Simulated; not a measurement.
# rocksalt-structured GdP

The computed numbers are results of r²SCAN, scalar-relativistic (collinear spin) in a plane-wave PAW code at 500 eV, Γ-centred 10×10×10 mesh, 0.05 eV Gaussian smearing. The datasets are the program's generated set soft_2.

```yaml
crystal:
  lattice:
    - [0.00000, 2.87055, 2.87055]
    - [2.87055, 0.00000, 2.87055]
    - [2.87055, 2.87055, 0.00000]
  atoms:
    - { symbol: Gd, position: [0.50000, 0.50000, 0.50000] }
    - { symbol: P, position: [0.00000, 0.00000, 0.00000] }
```

The cell was built from a prototype; rock salt is the usual structure of such lanthanide and actinide compounds.

The geometry is fixed. Moments are started on Gd in several ways. q is the propagation vector of an order in a doubled cell, in units of this cell's reciprocal vectors; doubled cells take an equivalent mesh or are counted from a ferromagnetic run in the same cell, unless said otherwise. Energies count from the first row, the state in which the cell was relaxed.

The starts:
- ferromagnetic
- no spin polarisation
- antiparallel, q = (0, 0, 1/2)
- antiparallel, q = (0, 1/2, 1/2)

Which start ends lowest?

Lowest: antiparallel, q = (0, 0, 1/2), though «ferromagnetic» lies within 0.5 meV/atom, too near to part.

```csv
start,largest typed moment (μB),ΔE (meV/atom),gap on the mesh (eV),P (GPa),final spin moments (μB)
ferromagnetic,7.70,0.0,metal,0.1,Gd 7.00; P -0.11
no spin polarisation,0.00,4236.1,metal,0.5,none
"antiparallel, q = (0, 0, 1/2)",7.00,-0.5,metal,0.1,"Gd 7.02, -7.02"
"antiparallel, q = (0, 1/2, 1/2)",7.00,2.3,metal,0.1,"Gd 7.00, -7.00"
```

The program warned that a state may lie lower still than the lowest row, perhaps of another order.

The program noted a lower state or an instability beside: antiparallel, q = (0, 1/2, 1/2). The lower rows of the table may be what it saw.

The row without spin polarisation prices the pairing of the open shell's electrons, not a magnetic ordering energy.

Only orders that fit these small cells were tried, so the real crystal's order may be another.

Hund's first rule gives Gd³⁺ with 7 f electrons 7 unpaired spins, a spin moment of 7 μB; the run has 7.02 μB on Gd (atomic spheres) and 7.06 f electrons on orthogonalised orbitals. The moment is close to the ion's, so in this run the shell is localised and nearly fully polarised.

Without a U the 4f levels of Gd lie too near the Fermi level, so their share of the states there, and what hangs on it, is overstated. These numbers lack spin–orbit coupling. The run wasn't fully tested for a lower electronic state. Site moments are of spin, integrated over atomic spheres.

Timing: 6 of the runs behind this (inputs of 2 to 4 atoms) took 10 to 36 s of wall time each (median 26 s), on 2 threads of Intel Xeon Platinum 8488C (Sapphire Rapids). Launch command: `dft run input.yaml --threads 2 --pin off --max-ram 2662MiB --backend cpu --events-out ev --progress --plain --runs-dir out`. The hosts were shared, so the times are rough. The program was a development build.
